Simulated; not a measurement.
# LaN (zincblende): exact exchange against the cheap answer (a further series), part 2 of 3

Aim: see how the gap and pressure of LaN (zincblende) move with the amount and range of exact exchange, and what each run costs. The cell was built by placing the elements on the sites of a structure type; the runs don't test whether it is the stable form.

DFT at several levels, plane waves, PAW. The steps go on from the part before.

### 3 PBE0 + D4

input.yaml

```yaml
crystal:
  lattice:
    - [0.0, 2.8064815652, 2.8064815652]
    - [2.8064815652, 0.0, 2.8064815652]
    - [2.8064815652, 2.8064815652, 0.0]
  atoms:
    - { symbol: La, position: [0.0, 0.0, 0.0] }
    - { symbol: "N", position: [0.25, 0.25, 0.25] }
basis:
  ecutwfc: 420
  ecutrho_ratio: 4
kpoints:
  mp_grid: { grid: [4, 4, 4] }
hamiltonian:
  xc: pbe0
  dispersion: d4
scf:
  occupations: { method: gaussian, width: 0.05 }
  n_extra_bands: 9
output:
  forces: true
  stress: true
  eigenvalues: true
  populations: true
  hubbard: { sites: [{ species: La, l: f }] }
  dos: { projected: true, de: 0.02 }
```

Started as:

```bash
$ dft run input.yaml --threads 4 --pin off --max-ram 6144MiB --backend cpu --events-out ev --progress --plain --runs-dir out
```

The log of the run:

```text
Warning: output.stress: scf.convergence.dr2_threshold = 1e-7 eV (the SCF's general default) is looser than the 2e-10 eV advised for a printed stress (1e-10 eV for each atom of the cell: 2). What an SCF threshold leaves in a stress goes as its square root, and in the free energy as the threshold itself, and one threshold admits the most on a small cell: of the crystals measured, under no hybrid functional and no lock of the moments, on runs that ended without the residual-converged pass, on stresses that held no estimate of that error, the worst erred by over 100 MPa in a component at 1e-7 eV an atom and by under 5 at 1e-10. Set scf.convergence.dr2_threshold to 2e-10 eV or tighter. The threshold is an SCF's pass mark: one that does not reach it within its budget of iterations ends unconverged, or closes short of it on a stop that the run arms, and scf.convergence.dr2_threshold's page says what that costs each kind of run
Warning: output.stress: scf.exx.energy_threshold = 1e-6 eV is looser than the 2e-8 eV advised for a stress under a hybrid functional (1e-8 eV for each atom of the cell: 2). Every SCF of the exchange loop can meet its threshold on dr2 while the loop round them stops early: no threshold on dr2 bounds what that leaves in the stress. Set scf.exx.energy_threshold to 2e-8 eV or tighter. The threshold is the loop's pass mark: a loop that does not reach it within its budget of cycles ends unconverged, and scf.exx.energy_threshold's page has the law
Warning: RAYON_NUM_THREADS=4 ignored (pool sized by the plan → 4); use --threads N
La: projections on atomic orbitals take those of the free atom [Kr 4d10] 4f0 5s2 5p6 5d1 6s2, of charge +0.00 (hamiltonian.pseudopotentials.projection_atoms); the dataset's partial waves leave at most 1.9e-5 of an orbital's norm unspanned inside its sphere
scf.n_extra_bands = 9 over 8 filled bands (N_el = 16.0): the run solves 17 bands
Engine: dft, aarch64-unknown-linux-gnu
Pseudopotentials: kind: paw
Pseudopotential: La, paw, valence charge 11, recommended cutoff 420 eV (normal), La.paw
Pseudopotential: N, paw, valence charge 5, recommended cutoff 420 eV (normal), N.paw
Functional definition: PBE0
  parameter a = 0.25
  parameter kappa = 0.804
  parameter beta = 0.06672455060314922
  exchange = (1 - a)*pbe_x(kappa = kappa, mu = beta*pi^2/3) + a*exact_x
  correlation = pbe_c(beta = beta)
Crystal: 2 atoms, lattice volume = 44.210 Å³
Basis set: ecut = 420 eV, 869 PW (Γ), exchange–correlation on 54×54×54 points (8 copies of the dense FFT grid, shifted against one another)
Bands: 17, of which v1, the nominal top of the filled ones, is band 8 counted from 1 (7 counted from 0)
Symmetry: 24 space group operations
Space group: F-43m (ITA 216), of the structure as read, at distance tolerance 3.5e-5 Å
k-points: 8 of 64 (time reversal used)
Non-local potential: La, projectors of the file, l = 0: 3, l = 1: 2, l = 2: 2, l = 3: 3
Non-local potential: N, projectors of the file, l = 0: 2, l = 1: 2, l = 2: 1
PAW form: soft (Blöchl's): semilocal exchange-correlation on the pseudo side does not see the compensation charge
PAW frozen core: La, regenerated for the run's functional, and the local potential with it (the file was generated under x = pbe(κ = 0.804, μ = 0.2195149727645171), c = pbe(β = 0.06672455060314922))
PAW frozen core: N, regenerated for the run's functional, and the local potential with it (the file was generated under x = pbe(κ = 0.804, μ = 0.2195149727645171), c = pbe(β = 0.06672455060314922))
PAW one-centre angular grid: La, 590 points (default); XC on 64 Gauss nodes
PAW one-centre angular grid: N, 110 points (default); XC on 64 Gauss nodes
Initial density: superposition of atomic densities (neutral atoms: chi_scale 0, normalization atom), corrected by the library's trained network
Initial wavefunctions: pseudopotential atomic-orbital guess
Functional: x = pbe(κ = 0.804, μ = 0.2195149727645171), c = pbe(β = 0.06672455060314922), warm-up for x = 0.75 pbe(κ = 0.804, μ = 0.2195149727645171) + 0.25 exact, c = pbe(β = 0.06672455060314922)
SCF iter   1: F=—  HF=-6637.114807 eV  |F-HF|=—  |Δ(HF+E_count)|=         —  Δρ=3.58e-3  dr2=6.92e-3  ethr=1.77e-3  ⟨swp⟩=5.4  Hψ=599  notcnv=0
preconditioner: auto → none  [insulator: Δε(μ)=1.201 eV  Ē_g=12.487 eV  σ=0.050 eV  W_gap=1.00  n_scr=14 (ndim 8)  ℏωp=20.9 eV  f_vac=0.000  D(μ)=0.00/eV (n_scr^D=0)]
iter 2 solved again at ethr=3.46e-6 eV; its pass at ethr=4.32e-5 eV (dr2=5.54e-4 eV) is discarded
SCF iter   2: F=—  HF=-6637.115156 eV  |F-HF|=—  |Δ(HF+E_count)|=   3.50e-4  Δρ=1.40e-3  dr2=5.39e-4  ethr=3.46e-6  ⟨swp⟩=2.6  Hψ=561  notcnv=0  defer=1
SCF iter   3: F=-6637.115461 eV  HF=-6637.115428 eV  |F-HF|=3.26e-5  |Δ(HF+E_count)|=   2.72e-4  Δρ=3.61e-4  dr2=4.61e-5  ethr=3.37e-6  ⟨swp⟩=3.4  Hψ=279  notcnv=0  defer=1
SCF 1 stopped early in 3 iterations: F = -6637.115461 eV  dr2 = 4.61e-5
Initial density: handed on by an earlier stage of this run
Initial wavefunctions: those handed on with the density
Functional: x = 0.75 pbe(κ = 0.804, μ = 0.2195149727645171) + 0.25 exact, c = pbe(β = 0.06672455060314922)
Frozen-core exchange: fock
SCF iter   1: F=—  HF=-6640.435466 eV  |F-HF|=—  |Δ(HF+E_count)|=         —  Δρ=9.64e-3  dr2=8.27e-2  ethr=2.88e-6  ⟨swp⟩=10.5  Hψ=867  notcnv=0
preconditioner: auto → none  [insulator: Δε(μ)=2.946 eV  Ē_g=16.427 eV  σ=0.050 eV  W_gap=1.00  n_scr=14 (ndim 8)  ℏωp=20.9 eV  f_vac=0.000  D(μ)=0.00/eV (n_scr^D=0)]
SCF iter   2: F=—  HF=-6640.417825 eV  |F-HF|=—  |Δ(HF+E_count)|=   1.76e-2  Δρ=9.48e-3  dr2=4.26e-2  ethr=2.88e-6  ⟨swp⟩=6.1  Hψ=585  notcnv=0
SCF iter   3: F=—  HF=-6640.409262 eV  |F-HF|=—  |Δ(HF+E_count)|=   8.56e-3  Δρ=2.06e-3  dr2=4.68e-3  ethr=2.88e-6  ⟨swp⟩=5.0  Hψ=449  notcnv=0
SCF iter   4: F=—  HF=-6640.426208 eV  |F-HF|=—  |Δ(HF+E_count)|=   1.69e-2  Δρ=1.75e-3  dr2=2.28e-3  ethr=2.88e-6  ⟨swp⟩=4.8  Hψ=462  notcnv=0
SCF iter   5: F=—  HF=-6640.425633 eV  |F-HF|=—  |Δ(HF+E_count)|=   5.75e-4  Δρ=4.73e-4  dr2=1.27e-4  ethr=2.88e-6  ⟨swp⟩=3.9  Hψ=340  notcnv=0
SCF iter   6: F=-6640.426057 eV  HF=-6640.426060 eV  |F-HF|=2.67e-6  |Δ(HF+E_count)|=   4.27e-4  Δρ=1.93e-4  dr2=1.40e-5  ethr=4.11e-7  ⟨swp⟩=4.4  Hψ=355  notcnv=0
SCF 2 stopped early in 6 iterations: F = -6640.426057 eV  dr2 = 1.40e-5
hybrid outer 1: dexx = +2.066e-2 eV, tail = 6.19e-5 eV
Frozen-core exchange: fock
SCF iter   1: F=—  HF=-6640.425933 eV  |F-HF|=—  |Δ(HF+E_count)|=         —  Δρ=8.57e-5  dr2=4.33e-6  ethr=1.93e-6  ⟨swp⟩=6.2  Hψ=447  notcnv=0
preconditioner: auto → none  [insulator: Δε(μ)=2.851 eV  Ē_g=16.151 eV  σ=0.050 eV  W_gap=1.00  n_scr=14 (ndim 8)  ℏωp=20.9 eV  f_vac=0.002  D(μ)=0.00/eV (n_scr^D=0)]
SCF iter   2: F=—  HF=-6640.425933 eV  |F-HF|=—  |Δ(HF+E_count)|=   2.15e-8  Δρ=1.92e-5  dr2=3.29e-7  ethr=2.15e-8  ⟨swp⟩=3.8  Hψ=240  notcnv=0
SCF iter   3: F=—  HF=-6640.425934 eV  |F-HF|=—  |Δ(HF+E_count)|=   1.21e-6  Δρ=1.19e-5  dr2=7.87e-8  ethr=8.83e-10  ⟨swp⟩=5.1  Hψ=451  notcnv=0
SCF iter   4: F=-6640.425934 eV  HF=-6640.425934 eV  |F-HF|=4.37e-11  |Δ(HF+E_count)|=   2.63e-8  Δρ=8.90e-7  dr2=1.65e-9  ethr=4.32e-10  ⟨swp⟩=3.0  Hψ=247  notcnv=0
SCF 3 converged in 4 iterations: F = -6640.425934 eV  dr2 = 1.65e-9
  Residual-converged pass: ⟨swp⟩=4.0  Hψ=284  notcnv=0  max |occ|·‖R‖ = 2.3e-6 eV (tolerance 2.4e-6 eV)  dr2=1.48e-9  dr2_onsite=3.41e-11  max |Δocc| = 0.0e0
hybrid outer 2: dexx = +1.452e-6 eV, tail = 3.87e-8 eV, Δε = 3.58e-3 eV (about 1.28e-4 eV left of the loop's levels)
hybrid SCF converged: 2 outer / 10 inner (+3 warm-up), last move |dexx| = 1.45e-6 eV, tail = 3.87e-8 eV
Stability not checked: this state was not tested for a lower state beside it, because the functional holds exact exchange (a hybrid, or Hartree-Fock), whose exchange loop this test does not read (fock_operator; see scf.lower_state_search)
Free energy (F): -6640.425934 eV
Frozen-core exchange: fock
Harris-Foulkes:  -6640.425934 eV  (|F-HF|=4.37e-11)
Internal energy: -6640.425934 eV  (E = F + TS)
E sigma→0 (E₀):  -6640.425934 eV
Fermi energy:    9.685606 eV
--- Per-component energies (eV) ---
  E_band       = -61.835057
  E_kinetic    = 322.663894
  E_local      = -578.525035  (includes V_loc(G=0)·N_el)
  E_nonlocal   = 138.728704
  E_hartree    = 195.532536
  E_xc         = -155.273594
  E_vxc        = -174.423070  (∫ρ·V_xc dr)
  E_exx        = -41.802210  (= α·E_x^exact, valence–valence)
  E_paw        = -5549.232232  (= ΣΔE_a)
  E_vpaw       = -77.740474  (= ΣTr[D̂ρ^β])
  E_aug_tail   = 0.000089  (compensation charges beyond the density's cutoff)
  E_ewald      = -971.787250
  E_disp       = -0.533866  (pairwise vdW)
  E_core_change = -0.196986  (= ΣΔE_core)
  E_smearing   = -0.000000  (= −TS)
  E_closure    = 0.000016  (closes the sum)
  Σ components = -6640.425934   (vs F -6640.425934, Δ=0.00e0)
--- Forces (eV/Å), atoms counted from 1 ---
  atom   1  La     0.00000000     0.00000000     0.00000000
  atom   2  N     -0.00000000     0.00000000     0.00000000
  max |Σ_I F_I| component: 2.92e-16 eV/Å
--- Stress (GPa, compression-positive) ---
       -3.547304      -0.000000      -0.000000
       -0.000000      -3.547304       0.000000
       -0.000000       0.000000      -3.547304
  P = ⅓ Tr σ = -3.5473 GPa (-35.473 kbar)
--- Band table (eV; the first three rows and the last of 8) ---
  k-point 0: bands = ["-24.8926", "-7.0860", "-7.0860", "-7.0860", "-4.7575", "6.0751", "6.0751", "6.0751", "11.1113", "15.0704", "15.0704", "15.1429", "15.1429", "15.1429", "16.2040", "16.2040", "16.2040"]
  k-point 1: bands = ["-24.8156", "-8.3135", "-7.1849", "-7.1849", "-3.8112", "6.3623", "6.4434", "6.4434", "12.6282", "14.2128", "14.2128", "14.9449", "15.9054", "15.9054", "16.2138", "16.2843", "16.2843"]
  k-point 2: bands = ["-24.7370", "-9.1158", "-7.2799", "-7.2799", "-3.3888", "6.7320", "6.7320", "7.5512", "12.8677", "14.6766", "14.6885", "14.6885", "15.9451", "15.9451", "16.2237", "16.2639", "16.2639"]
  k-point 7: bands = ["-24.6849", "-9.0967", "-7.8511", "-7.6063", "-2.7239", "6.7657", "6.9888", "8.0877", "12.1776", "13.5143", "15.3312", "15.3471", "15.9182", "16.0326", "16.1245", "16.2037", "16.3506"]
--- Löwdin populations: 2 sites ---
  site symbol       q [e]
     0     La     10.2660
     1      N      5.6940
  spilling = 0.002502 (of n_electrons = 16.000000)
--- Occupation matrices: 1 shell (Löwdin-built; ε = 2.00e-2, provisional) ---
  La0 f_4F: site group Td (-43m)
  La0 f_4F -      Tr n = 0.0957  λ = 0.009 0.009 0.009 0.016 0.016 0.016 0.020  [7× z3 0.14 (T1 0.43) T1(0.43)]
  Tr n, λ and their labels are of the run-group-symmetrised matrices; stabiliser: 48 of 48 elements of G0×{1,Θ} (closed), max defect 7.4e-17 at τ = 4.2e-3
```

Run time: 11 s. Hardware: 4 threads of Arm Neoverse N1, shared host; peak memory 0.65 GiB.

This gives: volume 22.105 Å³/atom, pressure -3.55 GPa, mesh gap 2.85 eV.

States per cell in windows of 1 eV (zero at the valence-band top), total and by projection:

```
from  to  total  La 5d  N 2p  La 4f
  -7  -6   0.00   0.00  0.00   0.00
  -6  -5   0.00   0.00  0.00   0.00
  -5  -4   0.00   0.00  0.00   0.00
  -4  -3   0.00   0.00  0.00   0.00
  -3  -2   0.68   0.22  0.38   0.01
  -2  -1   3.26   0.90  2.06   0.08
  -1   0   2.06   0.34  1.48   0.07
   0   1   0.00   0.00  0.00   0.00
   1   2   0.00   0.00  0.00   0.00
   2   3   0.00   0.00  0.00   0.00
   3   4   0.13   0.06  0.01   0.01
   4   5   1.87   1.08  0.16   0.22
   5   6   1.85   1.08  0.22   0.37
```

### 4 PBE0 form (fraction 0.1)

Changes to input.yaml since step 3:

```diff
@@ -14,4 +14,3 @@
 hamiltonian:
-  xc: pbe0
-  dispersion: d4
+  xc: { exchange: pbe, correlation: pbe, exx: { coeff: 0.1 } }
 scf:
```

Started as:

```bash
$ dft run input.yaml --threads 4 --pin off --max-ram 6144MiB --backend cpu --events-out ev --progress --plain --runs-dir out
```

The log of the run:

```text
Warning: output.stress: scf.convergence.dr2_threshold = 1e-7 eV (the SCF's general default) is looser than the 2e-10 eV advised for a printed stress (1e-10 eV for each atom of the cell: 2). What an SCF threshold leaves in a stress goes as its square root, and in the free energy as the threshold itself, and one threshold admits the most on a small cell: of the crystals measured, under no hybrid functional and no lock of the moments, on runs that ended without the residual-converged pass, on stresses that held no estimate of that error, the worst erred by over 100 MPa in a component at 1e-7 eV an atom and by under 5 at 1e-10. Set scf.convergence.dr2_threshold to 2e-10 eV or tighter. The threshold is an SCF's pass mark: one that does not reach it within its budget of iterations ends unconverged, or closes short of it on a stop that the run arms, and scf.convergence.dr2_threshold's page says what that costs each kind of run
Warning: output.stress: scf.exx.energy_threshold = 1e-6 eV is looser than the 2e-8 eV advised for a stress under a hybrid functional (1e-8 eV for each atom of the cell: 2). Every SCF of the exchange loop can meet its threshold on dr2 while the loop round them stops early: no threshold on dr2 bounds what that leaves in the stress. Set scf.exx.energy_threshold to 2e-8 eV or tighter. The threshold is the loop's pass mark: a loop that does not reach it within its budget of cycles ends unconverged, and scf.exx.energy_threshold's page has the law
Warning: RAYON_NUM_THREADS=4 ignored (pool sized by the plan → 4); use --threads N
La: projections on atomic orbitals take those of the free atom [Kr 4d10] 4f0 5s2 5p6 5d1 6s2, of charge +0.00 (hamiltonian.pseudopotentials.projection_atoms); the dataset's partial waves leave at most 1.9e-5 of an orbital's norm unspanned inside its sphere
scf.n_extra_bands = 9 over 8 filled bands (N_el = 16.0): the run solves 17 bands
[... 5 set-up lines as earlier in the session ...]
  parameter a_1 = 0.1
[... 2 set-up lines as earlier in the session ...]
Crystal: 2 atoms, lattice volume = 44.210 Å³
Basis set: ecut = 420 eV, 869 PW (Γ), exchange–correlation on 54×54×54 points (8 copies of the dense FFT grid, shifted against one another)
Bands: 17, of which v1, the nominal top of the filled ones, is band 8 counted from 1 (7 counted from 0)
[... 2 set-up lines as earlier in the session ...]
k-points: 8 of 64 (time reversal used)
[... 9 set-up lines as earlier in the session ...]
Functional: x = pbe(κ = 0.804, μ = 0.2195149727645171), c = pbe(β = 0.06672455060314922), warm-up for x = 0.9 pbe(κ = 0.804, μ = 0.2195149727645171) + 0.1 exact, c = pbe(β = 0.06672455060314922)
SCF iter   1: F=—  HF=-6636.579949 eV  |F-HF|=—  |Δ(HF+E_count)|=         —  Δρ=3.45e-3  dr2=6.39e-3  ethr=1.77e-3  ⟨swp⟩=5.4  Hψ=598  notcnv=0
preconditioner: auto → none  [insulator: Δε(μ)=1.200 eV  Ē_g=12.468 eV  σ=0.050 eV  W_gap=1.00  n_scr=14 (ndim 8)  ℏωp=20.9 eV  f_vac=0.000  D(μ)=0.00/eV (n_scr^D=0)]
iter 2 solved again at ethr=3.01e-6 eV; its pass at ethr=4.00e-5 eV (dr2=4.82e-4 eV) is discarded
SCF iter   2: F=—  HF=-6636.580547 eV  |F-HF|=—  |Δ(HF+E_count)|=   5.98e-4  Δρ=1.35e-3  dr2=4.73e-4  ethr=3.01e-6  ⟨swp⟩=2.8  Hψ=559  notcnv=0
SCF iter   3: F=-6636.580882 eV  HF=-6636.580845 eV  |F-HF|=3.70e-5  |Δ(HF+E_count)|=   2.98e-4  Δρ=3.73e-4  dr2=4.79e-5  ethr=2.95e-6  ⟨swp⟩=3.5  Hψ=251  notcnv=0
SCF 1 stopped early in 3 iterations: F = -6636.580882 eV  dr2 = 4.79e-5
[... 2 set-up lines as earlier in the session ...]
Functional: x = 0.9 pbe(κ = 0.804, μ = 0.2195149727645171) + 0.1 exact, c = pbe(β = 0.06672455060314922)
Frozen-core exchange: fock
SCF iter   1: F=—  HF=-6637.881604 eV  |F-HF|=—  |Δ(HF+E_count)|=         —  Δρ=5.22e-3  dr2=2.39e-2  ethr=3.00e-6  ⟨swp⟩=9.5  Hψ=762  notcnv=0
preconditioner: auto → none  [insulator: Δε(μ)=1.903 eV  Ē_g=14.036 eV  σ=0.050 eV  W_gap=1.00  n_scr=14 (ndim 8)  ℏωp=20.9 eV  f_vac=0.000  D(μ)=0.00/eV (n_scr^D=0)]
SCF iter   2: F=—  HF=-6637.879203 eV  |F-HF|=—  |Δ(HF+E_count)|=   2.40e-3  Δρ=6.39e-3  dr2=2.07e-2  ethr=3.00e-6  ⟨swp⟩=5.0  Hψ=518  notcnv=0
SCF iter   3: F=—  HF=-6637.875298 eV  |F-HF|=—  |Δ(HF+E_count)|=   3.90e-3  Δρ=1.16e-3  dr2=6.82e-4  ethr=3.00e-6  ⟨swp⟩=5.0  Hψ=429  notcnv=0
SCF iter   4: F=—  HF=-6637.876666 eV  |F-HF|=—  |Δ(HF+E_count)|=   1.37e-3  Δρ=5.46e-4  dr2=1.82e-4  ethr=3.00e-6  ⟨swp⟩=3.9  Hψ=303  notcnv=0  defer=1
SCF iter   5: F=—  HF=-6637.876637 eV  |F-HF|=—  |Δ(HF+E_count)|=   2.91e-5  Δρ=1.89e-4  dr2=1.16e-5  ethr=1.10e-6  ⟨swp⟩=2.9  Hψ=217  notcnv=0
SCF iter   6: F=—  HF=-6637.876642 eV  |F-HF|=—  |Δ(HF+E_count)|=   5.03e-6  Δρ=7.98e-5  dr2=4.00e-6  ethr=6.89e-8  ⟨swp⟩=4.5  Hψ=329  notcnv=0
SCF iter   7: F=-6637.876641 eV  HF=-6637.876641 eV  |F-HF|=1.98e-7  |Δ(HF+E_count)|=   7.93e-7  Δρ=1.81e-5  dr2=7.55e-7  ethr=2.16e-8  ⟨swp⟩=3.1  Hψ=232  notcnv=0
SCF 2 stopped early in 7 iterations: F = -6637.876641 eV  dr2 = 7.55e-7
hybrid outer 1: dexx = +1.549e-3 eV, tail = 2.94e-6 eV
Frozen-core exchange: fock
SCF iter   1: F=—  HF=-6637.876649 eV  |F-HF|=—  |Δ(HF+E_count)|=         —  Δρ=4.70e-5  dr2=1.09e-6  ethr=9.20e-8  ⟨swp⟩=5.8  Hψ=442  notcnv=0
preconditioner: auto → none  [insulator: Δε(μ)=1.844 eV  Ē_g=13.905 eV  σ=0.050 eV  W_gap=1.00  n_scr=14 (ndim 8)  ℏωp=20.9 eV  f_vac=0.000  D(μ)=0.00/eV (n_scr^D=0)]
SCF iter   2: F=-6637.876648 eV  HF=-6637.876648 eV  |F-HF|=4.87e-10  |Δ(HF+E_count)|=   2.19e-7  Δρ=3.78e-6  dr2=7.00e-9  ethr=6.76e-9  ⟨swp⟩=3.6  Hψ=233  notcnv=0
SCF 3 converged in 2 iterations: F = -6637.876648 eV  dr2 = 7.00e-9
  Residual-converged pass: ⟨swp⟩=4.0  Hψ=316  notcnv=0  max |occ|·‖R‖ = 2.2e-6 eV (tolerance 2.4e-6 eV)  dr2=8.33e-9  dr2_onsite=6.82e-10  max |Δocc| = 5.4e-156
hybrid outer 2: dexx = +5.596e-8 eV, tail = 1.53e-8 eV, Δε = 1.10e-3 eV (about 1.03e-4 eV left of the loop's levels)
hybrid SCF converged: 2 outer / 9 inner (+3 warm-up), last move |dexx| = 5.60e-8 eV, tail = 1.53e-8 eV
Stability not checked: this state was not tested for a lower state beside it, because the functional holds exact exchange (a hybrid, or Hartree-Fock), whose exchange loop this test does not read (fock_operator; see scf.lower_state_search)
Free energy (F): -6637.876649 eV
Frozen-core exchange: fock
Harris-Foulkes:  -6637.876649 eV  (|F-HF|=4.87e-10)
Internal energy: -6637.876649 eV  (E = F + TS)
E sigma→0 (E₀):  -6637.876649 eV
Fermi energy:    9.741227 eV
--- Per-component energies (eV) ---
  E_band       = -44.101540
  E_kinetic    = 322.517096
  E_local      = -579.937117  (includes V_loc(G=0)·N_el)
  E_nonlocal   = 140.236129
  E_hartree    = 195.753632
  E_xc         = -182.319296
  E_vxc        = -204.801776  (∫ρ·V_xc dr)
  E_exx        = -16.671827  (= α·E_x^exact, valence–valence)
  E_paw        = -5545.589821  (= ΣΔE_a)
  E_vpaw       = -80.280432  (= ΣTr[D̂ρ^β])
  E_aug_tail   = 0.000090  (compensation charges beyond the density's cutoff)
  E_ewald      = -971.787250
  E_core_change = -0.078312  (= ΣΔE_core)
  E_smearing   = -0.000000  (= −TS)
  E_closure    = 0.000027  (closes the sum)
  Σ components = -6637.876649   (vs F -6637.876649, Δ=0.00e0)
--- Forces (eV/Å), atoms counted from 1 ---
  atom   1  La     0.00000000     0.00000000     0.00000000
  atom   2  N     -0.00000000     0.00000000     0.00000000
  max |Σ_I F_I| component: 3.69e-16 eV/Å
--- Stress (GPa, compression-positive) ---
       -0.625093      -0.000000       0.000000
        0.000000      -0.625093       0.000000
       -0.000000       0.000000      -0.625093
  P = ⅓ Tr σ = -0.6251 GPa (-6.251 kbar)
--- Band table (eV; the first three rows and the last of 8) ---
  k-point 0: bands = ["-22.9972", "-5.8866", "-5.8866", "-5.8866", "-3.3483", "6.7801", "6.7801", "6.7801", "10.6623", "13.8317", "13.8317", "13.8317", "14.5082", "14.5082", "14.5503", "14.5503", "14.5503"]
  k-point 1: bands = ["-22.9255", "-6.9836", "-5.9777", "-5.9777", "-2.5169", "7.0267", "7.1235", "7.1235", "12.0222", "13.4603", "13.4603", "13.7329", "14.3720", "14.3720", "14.5585", "14.9197", "14.9197"]
  k-point 2: bands = ["-22.8521", "-7.7281", "-6.0653", "-6.0653", "-2.1296", "7.3890", "7.3890", "8.1683", "12.2162", "13.6084", "13.6544", "13.6544", "14.3984", "14.3984", "14.5668", "15.2815", "15.2815"]
  k-point 7: bands = ["-22.8037", "-7.6904", "-6.6072", "-6.3685", "-1.5240", "7.4294", "7.6060", "8.6145", "11.7951", "12.9422", "13.9323", "14.0229", "14.3407", "14.4282", "14.6158", "14.6191", "14.8327"]
--- Löwdin populations: 2 sites ---
  site symbol       q [e]
     0     La     10.3350
     1      N      5.6326
  spilling = 0.002023 (of n_electrons = 16.000000)
--- Occupation matrices: 1 shell (Löwdin-built; ε = 2.00e-2, provisional) ---
  La0 f_4F: site group Td (-43m)
  La0 f_4F -      Tr n = 0.1111  λ = 0.011 0.011 0.011 0.019 0.019 0.019 0.022  [7× z3 0.14 (T1 0.43) T1(0.43)]
  Tr n, λ and their labels are of the run-group-symmetrised matrices; stabiliser: 48 of 48 elements of G0×{1,Θ} (closed), max defect 8.7e-17 at τ = 4.2e-3
```

Wall time 9.8 s (4 threads of Arm Neoverse N1, shared host); peak memory 0.65 GiB.

In short: volume 22.105 Å³/atom, pressure -0.63 GPa, mesh gap 1.84 eV.

The density of states, summed over windows 1 eV wide (valence-band top at zero):

```
from  to  total  La 4f  N 2p  La 5d
  -7  -6   0.00   0.00  0.00   0.00
  -6  -5   0.00   0.00  0.00   0.00
  -5  -4   0.00   0.00  0.00   0.00
  -4  -3   0.00   0.00  0.00   0.00
  -3  -2   0.40   0.01  0.22   0.14
  -2  -1   3.24   0.09  1.99   0.94
  -1   0   2.35   0.10  1.65   0.43
   0   1   0.00   0.00  0.00   0.00
   1   2   0.00   0.00  0.00   0.00
   2   3   0.11   0.02  0.01   0.04
   3   4   1.89   0.35  0.16   1.02
   4   5   3.20   1.58  0.22   1.22
```

[end of part 2 of 3]
